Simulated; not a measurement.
Molecular dynamics on a 2×2×2 supercell (24 atoms) of WSe2 (fluorite), relaxed with r2SCAN. Forces come from PBEsol in a plane-wave code: constant energy and volume (NVE), velocities drawn at 800 K, steps of 1.5 fs. Spin polarisation is off, nuclei are classical, and the run is far too short for thermal averages. The structure comes from a prototype and may be hypothetical.

```yaml
crystal:
  lattice:
    - [0.0, 6.1849665128, 6.1849665128]
    - [6.1849665128, 0.0, 6.1849665128]
    - [6.1849665128, 6.1849665128, 0.0]
  atoms:
    - { symbol: W, position: [0.0, 0.0, 0.0] }
    - { symbol: Se, position: [0.125, 0.125, 0.125] }
    - { symbol: Se, position: [0.375, 0.375, 0.375] }
    - { symbol: W, position: [0.0, 0.0, 0.5] }
    - { symbol: Se, position: [0.125, 0.125, 0.625] }
    - { symbol: Se, position: [0.375, 0.375, 0.875] }
    - { symbol: W, position: [0.0, 0.5, 0.0] }
    - { symbol: Se, position: [0.125, 0.625, 0.125] }
    - { symbol: Se, position: [0.375, 0.875, 0.375] }
    - { symbol: W, position: [0.0, 0.5, 0.5] }
    - { symbol: Se, position: [0.125, 0.625, 0.625] }
    - { symbol: Se, position: [0.375, 0.875, 0.875] }
    - { symbol: W, position: [0.5, 0.0, 0.0] }
    - { symbol: Se, position: [0.625, 0.125, 0.125] }
    - { symbol: Se, position: [0.875, 0.375, 0.375] }
    - { symbol: W, position: [0.5, 0.0, 0.5] }
    - { symbol: Se, position: [0.625, 0.125, 0.625] }
    - { symbol: Se, position: [0.875, 0.375, 0.875] }
    - { symbol: W, position: [0.5, 0.5, 0.0] }
    - { symbol: Se, position: [0.625, 0.625, 0.125] }
    - { symbol: Se, position: [0.875, 0.875, 0.375] }
    - { symbol: W, position: [0.5, 0.5, 0.5] }
    - { symbol: Se, position: [0.625, 0.625, 0.625] }
    - { symbol: Se, position: [0.875, 0.875, 0.875] }
kpoints:
  mp_grid: { grid: [2, 2, 2] }
hamiltonian:
  xc: pbesol
scf:
  occupations: { method: fermi_dirac, width: 0.069 }
md:
  ensemble: nve
  temperature: 800
  timestep: 1.5
  n_steps: 20
  initial_velocities: maxwell_boltzmann
  seed: 6991
```

Run as `dft run input.yaml --threads 4 --pin off --max-ram 3686MiB --backend cpu --events-out ev --progress --plain --runs-dir out`.

Task: What wall time did it need on 4 threads of Arm Neoverse N1, on a shared host, and what peak of host memory did it reach?

Result: About 6.5 min, with a peak of 2.8 GiB.

```tsv
step	t (fs)	T (K)	free energy F from step 0 (meV/atom)	kinetic energy (meV/atom)	largest force (eV/Å)
0	0	800	0.0	99.1	0.00
1	1.5	799	0.1	99.0	0.06
2	3	797	0.3	98.8	0.13
3	4.5	794	0.8	98.3	0.19
4	6	789	1.3	97.8	0.27
5	7.5	783	2.1	97.0	0.34
6	9	775	3.1	96.0	0.42
7	10.5	766	4.2	94.9	0.50
8	12	755	5.5	93.6	0.58
9	13.5	743	7.0	92.1	0.66
10	15	730	8.7	90.4	0.75
11	16.5	715	10.6	88.5	0.83
12	18	698	12.6	86.5	0.92
13	19.5	681	14.8	84.3	1.01
14	21	662	17.1	82.0	1.09
15	22.5	642	19.5	79.6	1.18
16	24	622	22.1	77.0	1.26
17	25.5	601	24.7	74.4	1.35
18	27	579	27.4	71.7	1.42
19	28.5	556	30.2	68.9	1.50
20	30	534	33.0	66.2	1.57
```

The temperature goes from 800 K to 534 K in 30 fs. The atoms start on their lattice sites with kinetic energy alone, so much of it first passes into potential energy. The conserved energy stays within 0.01 meV an atom. By the last step the atoms have moved 0.12 Å in the root mean square, the drift of the whole cell taken out, 0.21 Å at most.

Positions (Å) and forces (eV/Å) at step 20:
```
W   -0.167   0.008   0.030     0.780  -0.111  -0.350
Se   1.610   1.611   1.443    -0.501  -0.298   0.554
Se   4.702   4.555   4.442    -0.710   0.611   1.262
W    3.187   3.018   0.055     0.000   0.693  -0.532
Se   4.656   4.684   1.650     0.136  -0.549  -1.103
Se   7.672   7.755   4.633     0.568  -0.600   0.131
W    3.021   0.071   3.140    -0.204  -0.205   0.061
Se   4.703   1.575   4.480    -0.611  -0.327   0.867
Se   7.837   4.635   7.707    -0.236   0.295   0.431
W    6.218   3.007   3.059     0.443   0.513  -0.347
Se   7.708   4.494   4.647     0.264   0.737   0.079
Se  10.881   7.726   7.699    -0.626   0.220   0.490
W    0.042   3.084   3.096     0.320   0.177  -0.165
Se   1.536   4.649   4.703     0.052   0.356  -0.236
Se   4.642   7.629   7.687    -0.450   0.173   0.701
W    3.147   6.186   3.053    -0.432   0.130   0.332
Se   4.718   7.665   4.698    -0.578   0.494  -0.715
Se   7.674  10.927   7.754     0.380  -0.062  -0.207
W    3.046   3.142   6.230     0.278   0.206  -0.294
Se   4.670   4.531   7.745    -0.238   0.348  -0.160
Se   7.780   7.835  10.777     0.357  -0.940   0.110
W    6.101   6.235   6.238     0.821  -1.157  -0.432
Se   7.697   7.787   7.655     0.390  -0.429  -0.149
Se  10.812  10.874  10.863    -0.204  -0.275  -0.329
```

Where bands overlap the cell is a metal at that level, and these k meshes limit energies, forces and stress. Overlaps of a few tenths of an eV in semilocal functionals can be an artefact that a hybrid or GW lifts.
